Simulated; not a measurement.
Level of theory: DFT PBE, scalar-relativistic, plane waves, PAW. Settings: cutoff 420 eV, Γ-centred meshes spaced at most about 0.3 Å⁻¹, and about 0.25 Å⁻¹ or finer for metals (2π included), Gaussian smearing. No spin polarisation.

Formation energies are uncorrected and refer to the elements' standard structures at the same level (N₂ as a molecule).

Temperature and zero-point effects are left out. Only the structures computed here compete, so a lower one can exist.

A search for Zn2SiN2 gave 7 distinct relaxed structures. Coordination counts N atoms around Si and Zn (those within 1.25 times the shortest such distance or 1.15 times the sum of covalent radii; a plus sign parts nearer from farther groups; the shortest distance is added where it is long for a bond). Cells relaxed within their symmetry can be saddle points.

Question: Which structure of Zn2SiN2 came out lowest?

Answer: The one with space group R-3m (No. 166), reached from: random cell. It has a = 2.865 Å, c = 23.235 Å, 11.0 Å³/atom, no gap on the mesh. Zn is surrounded by 1 N at 1.89 Å; Si is surrounded by 6 N at 1.91 Å; N has 1 Zn at 1.89 Å and 3 Si at 1.91 Å. Its energy over the elements is −0.22 eV/atom. It lies below the elements, which doesn't yet make it stable against other compounds or structures. An observed structure of this formula, if there is one, may be missing.

```yaml
crystal:
  lattice:
    - [1.43236, 0.82697, 7.74492]
    - [-1.43236, 0.82697, 7.74492]
    - [0.00000, -1.65395, 7.74492]
  atoms:
    - { symbol: Zn, position: [0.71039, 0.71039, 0.71039] }
    - { symbol: Zn, position: [0.28961, 0.28961, 0.28961] }
    - { symbol: Si, position: [0.50000, 0.50000, 0.50000] }
    - { symbol: N, position: [0.20821, 0.20821, 0.20821] }
    - { symbol: N, position: [0.79179, 0.79179, 0.79179] }
```

Question: How much higher is the P-3m1 structure with 10.2 Å³/atom and coordination Zn 3, Si 6 (reached from: Ti2CCl2 type (P-3m1))?

Answer: 84 meV/atom. It has no gap on its mesh.

Question: How much higher is the P6/mmm structure with 34.2 Å³/atom and coordination Zn 6+6 from 5.4 Å, Si 2+2 from 4.7 Å (reached from: random cell)?

Answer: 0.56 eV/atom. It has no gap on its mesh. It holds N–N pairs as short as in free N₂ molecules (shortest 1.10 Å).

Some types were kept out of the candidates beforehand, so the set may lack a known form.
